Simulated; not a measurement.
An input (plane waves, PAW) for AuCu3-type YPt3 that has something wrong with it:

```yaml
crystal:
  lattice:
    - [4.1238249724, 0.0, 0.0]
    - [0.0, 4.1238249724, 0.0]
    - [0.0, 0.0, 4.1238249724]
  atoms:
    - { symbol: "Y", position: [0.0, 0.0, 0.0] }
    - { symbol: Pt, position: [0.0, 0.5, 0.5] }
    - { symbol: Pt, position: [0.5, 0.5, 0.0] }
    - { symbol: Pt, position: [0.5, 0.0, 0.5] }
basis:
  ecutwfc: 420
  ecutrho_ratio: 4
kpoints:
  mp_grid: { grid: [8, 8, 8] }
hamiltonian:
  xc: pbe
scf:
  occupations: { method: fixed }
  max_iter: 60
output:
  forces: true
  stress: true
```

Launched as:
```sh
dft run input.yaml --threads 2 --pin off --max-ram 2662MiB --backend cpu --events-out ev --progress --plain --runs-dir out
```

What is wrong with it?

Fixed occupations whatever the gap. Against the sound input: scf.occupations: {"method": "gaussian", "width": 0.05} → {"method": "fixed"} (the cap on iterations is only a precaution).

What the program printed:

```
Error: inconsistent input (scf.occupations.method, magnetization): a σ = 0 step fill (method: fixed, or a smearing width below the step floor) cannot realise an odd electron count (65) without a locked total moment — the per-k integer fill puts the same N_el/2 bands in each spin channel; set magnetization.spin_polarized: true with magnetization.spin_locking.lock_magnetization: hard and an odd magnetization.initial_magnetization (the unpaired electron then fills one channel), or use a smearing method with a finite width, such as fermi_dirac
```

The input was refused before any iteration. Run time: 0.1 s on 2 threads of Intel(R) Xeon(R) Processor @ 2.70GHz, on a shared host, peak memory 0.086 GiB. The run before the change (PBE, 420 eV, 8×8×8 mesh) gave:

```tsv
run	P (GPa)	gap on the mesh (eV)	cell moment (μB)	largest force component (eV/Å)
sound	0.0	metal	–	0.000
```

The start was a prototype's sites filled with these elements; the Crystallography Open Database holds the compound in this structure.
